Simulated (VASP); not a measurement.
# ZnS: band gap, by functional

ZnS, F-43m (no. 216), 2 atoms in the cell.

| Functional | Gap, path and mesh (eV) | Direct gap, path and mesh (eV) | Gap on the mesh (eV) | c of the potential (pure number) | Time (s) |
|---|---|---|---|---|---|
| mBJ (c = 1.0) | 2.60 | 2.60 | 2.60 | 1.000 | 21 |
| mBJ (c = 1.1) | 2.96 | 2.96 | 2.96 | 1.100 | 22 |
| mBJ (c = 1.2) | 3.34 | 3.34 | 3.34 | 1.200 | 24 |
| mBJ (c = 1.3) | 3.74 | 3.74 | 3.74 | 1.300 | 22 |
| mBJ (c = 1.45) | 4.38 | 4.38 | 4.38 | 1.450 | 25 |
| mBJ (c = 1.6) | 5.08 | 5.08 | 5.08 | 1.600 | 26 |

## Input of the first row

INCAR.step1:
```
  PREC = Accurate
  ENCUT = 520
  EDIFF = 1E-5
  ISMEAR = 0
  SIGMA = 0.02
  LREAL = False
  LASPH = True
  GGA_COMPAT = False
  ALGO = Normal
  NELM = 150
  ISIF = 2
  LWAVE = True
  LCHARG = False
  GGA = PE
  NBANDS = 16
  KPAR = 2
```

INCAR.step2:
```
  PREC = Accurate
  ENCUT = 520
  EDIFF = 1E-6
  ISMEAR = 0
  SIGMA = 0.02
  LREAL = False
  LASPH = True
  GGA_COMPAT = False
  ALGO = Normal
  NELM = 300
  ISIF = 0
  LWAVE = False
  LCHARG = False
  ISTART = 1
  METAGGA = MBJ
  CMBJ = 1.0
  NBANDS = 16
  LMIXTAU = True
  KPAR = 2
```

KPOINTS:
```
k-points
0
Gamma
  7 7 7
```

KPOINTS_OPT:
```
path GXWKGLUWLK,UX
10
line-mode
reciprocal
 0.0000000000  0.0000000000  0.0000000000  G
 0.5000000000  0.0000000000  0.5000000000  X

 0.5000000000  0.0000000000  0.5000000000  X
 0.5000000000  0.2500000000  0.7500000000  W

 0.5000000000  0.2500000000  0.7500000000  W
 0.3750000000  0.3750000000  0.7500000000  K

 0.3750000000  0.3750000000  0.7500000000  K
 0.0000000000  0.0000000000  0.0000000000  G

 0.0000000000  0.0000000000  0.0000000000  G
 0.5000000000  0.5000000000  0.5000000000  L

 0.5000000000  0.5000000000  0.5000000000  L
 0.6250000000  0.2500000000  0.6250000000  U

 0.6250000000  0.2500000000  0.6250000000  U
 0.5000000000  0.2500000000  0.7500000000  W

 0.5000000000  0.2500000000  0.7500000000  W
 0.5000000000  0.5000000000  0.5000000000  L

 0.5000000000  0.5000000000  0.5000000000  L
 0.3750000000  0.3750000000  0.7500000000  K

 0.6250000000  0.2500000000  0.6250000000  U
 0.5000000000  0.0000000000  0.5000000000  X
```

POSCAR:
```
ZnS
1.0
    0.0000000000      2.7020000000      2.7020000000
    2.7020000000      0.0000000000      2.7020000000
    2.7020000000      2.7020000000      0.0000000000
Zn S
1 1
Direct
    0.7500000000      0.7500000000      0.7500000000
    0.0000000000      0.0000000000      0.0000000000
```

Commands (each step's output is kept before the next begins):
```
cat potpaw_PBE.64/Zn/POTCAR potpaw_PBE.64/S/POTCAR > POTCAR
cp INCAR.step1 INCAR
mpirun -np 2 vasp_std > vasp.out
cp INCAR.step2 INCAR
mpirun -np 2 vasp_std > vasp.out
```

Changes of the last row against the first:
```
(step 2)
- CMBJ = 1.0
+ CMBJ = 1.6
```

VASP 6.6.1 took 21 s on 2 cores (AMD EPYC 9R45 (Zen 5)), a shared host.
